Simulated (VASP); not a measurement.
# CsBr: constrained RPA: how the levels kept from screening move one pair's Coulomb integrals

CsBr, molecule in box, 2 atoms in the cell. PBE, constrained RPA for the effective Coulomb interaction; PAW potentials Br_GW, Cs_sv_GW (PBE set).

Room added around the molecule (Å): 8; Target states: HOMO-1 to LUMO; Empty bands asked for: 213; Cutoff of the response function (eV): 80.

## Input

INCAR.step1:
```
ALGO = Normal
EDIFF = 1E-7
ENCUT = 350
GGA = PE
ISMEAR = -1
LASPH = T
LCHARG = F
LWAVE = T
NELM = 150
PREC = Accurate
SIGMA = 0.02
```

INCAR.step2, as INCAR.step1 but for:
```
- NELM = 150
+ LOPTICS = T
+ NBANDS = 221
+ NELM = 40
+ NELMIN = 12
```

INCAR.step3:
```
ALGO = CRPA
ENCUT = 350
ENCUTGW = 80
GGA = PE
ISMEAR = -1
LASPH = T
LCHARG = F
LOCALIZED_BASIS = BLOCH
LWAVE = F
NBANDS = 224
NTARGET_STATES = 7 8 9
PREC = Accurate
PRECFOCK = Fast
SIGMA = 0.02
```

INCAR.step4, as INCAR.step3 but for:
```
+ NCRPA_BANDS = 7 8 9
```

INCAR.step5 to INCAR.step6 change the same tag again: NCRPA_BANDS = 7 8 9 10, 6 7 8 9 10 11.

KPOINTS:
```
k-points
0
Gamma
  1 1 1
```

POSCAR:
```
CsBr
1.0
    8.0000000000      0.0000000000      0.0000000000
    0.0000000000      8.0000000000      0.0000000000
    0.0000000000      0.0000000000     11.0700000000
Br Cs
1 1
Direct
    0.5000000000      0.5000000000      0.3612352800
    0.5000000000      0.5000000000      0.6387647200
```

Commands (each step's output is kept before the next begins):
```
cat potpaw_PBE.64/Br_GW/POTCAR potpaw_PBE.64/Cs_sv_GW/POTCAR > POTCAR
cp INCAR.step1 INCAR
mpirun -np 4 vasp_std > vasp.out
cp INCAR.step2 INCAR
mpirun -np 4 vasp_std > vasp.out
cp INCAR.step3 INCAR
mpirun -np 4 vasp_std > vasp.out
rm WFULL*.tmp
cp INCAR.step4 INCAR
mpirun -np 4 vasp_std > vasp.out
rm WFULL*.tmp
cp INCAR.step5 INCAR
mpirun -np 4 vasp_std > vasp.out
rm WFULL*.tmp
cp INCAR.step6 INCAR
mpirun -np 4 vasp_std > vasp.out
```

## Result

- Smallest screened Coulomb mean in the table (eV): 5.49
- Largest (eV): 5.62

The same integrals with different levels kept from screening:

| Transitions left out of the screening | Number of target states | Screened Coulomb mean (eV) | Screened exchange between states (eV) | Bare exchange between states (eV) |
|---|---|---|---|---|
| nothing | 3 | 5.49 | 0.19 | 0.24 |
| HOMO-1 to LUMO (bands 7 to 9) | 3 | 5.51 | 0.19 | 0.24 |
| HOMO-1 to LUMO+1 (bands 7 to 10) | 3 | 5.52 | 0.19 | 0.24 |
| HOMO-2 to LUMO+2 (bands 6 to 11) | 3 | 5.62 | 0.19 | 0.24 |

Target levels:

| Band | Energy (eV) | Occupation |
|---|---|---|
| 7 | -3.95 | 1.00 |
| 8 | -3.95 | 1.00 |
| 9 | -1.24 | 0.00 |

VASP 6.6.1 took 63 s on 4 cores (AMD EPYC 7R13 (Zen 3)), a shared host.
